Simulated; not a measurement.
# GeS: the cost of one run

Method: DFT PBEsol, scalar-relativistic, plane waves, PAW.

## (1) The system as given

Symmetry: Cmcm, No. 63, orthorhombic system. Conventional cell: a = 3.868 Å, b = 11.058 Å, c = 3.862 Å, α = 90.00°, β = 90.00°, γ = 90.00°. Ge (site symmetry m2m) has 1 S at 2.35 Å as nearest neighbours. S (site symmetry m2m) has 1 Ge at 2.35 Å as nearest neighbours.

As a file:

```cif
data_structure
_symmetry_space_group_name_H-M 'Cmcm'
_symmetry_Int_Tables_number 63
_cell_length_a 3.8682
_cell_length_b 11.0580
_cell_length_c 3.8618
_cell_angle_alpha 90.000
_cell_angle_beta 90.000
_cell_angle_gamma 90.000
_cell_volume 165.19
loop_
_atom_site_label
_atom_site_type_symbol
_atom_site_symmetry_multiplicity
_atom_site_Wyckoff_symbol
_atom_site_fract_x
_atom_site_fract_y
_atom_site_fract_z
_atom_site_occupancy
Ge1 Ge 4 c 0.00000 0.13830 0.75000 1
S1 S 4 c 0.00000 0.35090 0.75000 1
```

The structure comes from the Materials Project (structure only).

## (2) Probe: one point at the start

The input, input.yaml:

```yaml
crystal:
  lattice:
    - [1.9341189539, -5.5289978241, 0.0]
    - [1.9341189539, 5.5289978241, 0.0]
    - [0.0, 0.0, 3.86175071]
  atoms:
    - { symbol: Ge, position: [0.86169985, 0.13830015, 0.25] }
    - { symbol: Ge, position: [0.13830015, 0.86169985, 0.75] }
    - { symbol: S, position: [0.64909672, 0.35090328, 0.25] }
    - { symbol: S, position: [0.35090328, 0.64909672, 0.75] }
basis:
  ecutwfc: 350.0
kpoints:
  mp_grid: { grid: [6, 6, 6] }
hamiltonian:
  xc: pbesol
scf:
  occupations: { method: gaussian, width: 0.1 }
output:
  forces: true
  stress: true
  eigenvalues: true
```

Launch:

```
$ dft run input.yaml --threads 1 --pin off --max-ram 2560MiB --backend cpu --events-out ev --progress --plain --runs-dir out
```

What time and memory should one allow on 1 thread of AMD EPYC 9R45 (Zen 5), shared host?

About 1.6 s, with a peak of 0.4 GiB.
